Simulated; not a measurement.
## How far is this CsClO3 from the hull?

Computed with DFT PBE, scalar-relativistic, plane waves, PAW. All cells share a 420 eV cutoff and Γ-centred k meshes spaced about 0.3 Å⁻¹ or finer (0.25 for metals, 2π included). No spin polarisation.

Energies over the elements count from the elements' standard structures at the same level (Cl₂, O₂ as molecules), with no fitted energy shifts.

All energies are static (0 K, no zero-point motion).

The competitors are the elements and 10 reference phases of this chemical system (from databases or known types, among them Cs2O, Cs3ClO, Cs3O, Cs6Cl4O, Cs7O, CsCl, CsClO3, CsClO4), relaxed at the same level; some compounds that the part of the Crystallography Open Database at hand lists (Cs11O3) aren't among them, so the margin is a lower bound.

The candidate was reached from: LiAgF3 type (R3c), changed on relaxing.

```
Cs Cl O
1.0
     3.24634    1.87427    2.99461
    -3.24634    1.87427    2.99461
     0.00000   -3.74855    2.99461
Cs Cl O
1 1 3
Direct
  0.43444 0.43444 0.43444
  0.90386 0.90386 0.90386
  0.59135 0.96571 0.96571
  0.96571 0.96571 0.59135
  0.96571 0.59135 0.96571
```

The lowest competing mixture at this composition:

```json
{"phase": "O₂ gas", "space group": "-", "source": "element", "share of atoms": "0.6000", "ΔE_f (eV/atom)": "0.000"}
{"phase": "CsCl", "space group": "Fm-3m (No. 225)", "source": "textbook type", "share of atoms": "0.4000", "ΔE_f (eV/atom)": "-2.011"}
```

Question: What are the hull's energy here, the candidate's formation energy and its margin?

Answer: The hull lies at -0.804 eV/atom, the weighted sum of the last column. The candidate has -0.742 eV/atom, which is at least 62 meV/atom above it (63 meV/atom from unrounded values). The same end was reached from a measured cell (COD).
